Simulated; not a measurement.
Formation energy of LaSe, relaxed from a PbO-type start to space group Pm-3m (read at 0.02 Å)

Computed with an electronic-structure code (plane waves, PAW, 420 eV cutoff): PBE, scalar-relativistic, no spin polarisation, Γ-centred 6×6×10 mesh, 0.05 eV Gaussian smearing. The datasets are the program's generated set soft_2.

This is a trial structure; measured cells of the compound in the Crystallography Open Database are in space group Fm-3m (rock salt).

The structure is tetragonal, space group P4/mmm (No. 123). Conventional cell: a = 3.720 Å, b = 3.720 Å, c = 3.701 Å, α = 90.00°, β = 90.00°, γ = 90.00°. La (site symmetry 4/mmm) has 8 Se at 3.22 Å as nearest neighbours. Around Se (site symmetry 4/mmm) lie 8 La at 3.22 Å. (Shells end 15 % past the nearest neighbour.)

The elements were computed in their standard states with the same datasets, cutoff and functional. Total energies depend on the potentials used, so only differences within one code and one set of settings carry meaning.

Energy of the relaxed cell (4 atoms, smearing extrapolated to zero): -23445.362 eV. Elements, in eV/atom: La -6250.096, Se -5469.079.

What is the formation energy?

[-23445.362 − (2 × -6250.096 + 2 × -5469.079)] / 4 = -1.75 eV/atom, or -169 kJ per mole of atoms.

The value is for 0 K, without zero-point energy. Uncorrected semilocal values for oxides, chalcogenides and halides often miss by tenths of an eV an atom. A negative value shows stability against the elements alone, not against other compounds or structures.

A formal count (La³⁺, Se²⁻) leaves 1 electron a formula unit beyond the anions' closed shells. It goes into the bands above the anion p states, which fits the metal found.

Spin–orbit coupling, which matters for such heavy elements, is left out.

The PBE single point behind this (4 atoms in its input) took 33 s (wall time) on 2 threads of Arm Neoverse V1, with a peak memory of 0.58 GiB. The command was `dft run input.yaml --threads 2 --pin off --max-ram 2662MiB --backend cpu --events-out ev --progress --plain --runs-dir out`. The host was shared with other jobs. The program was a development build.
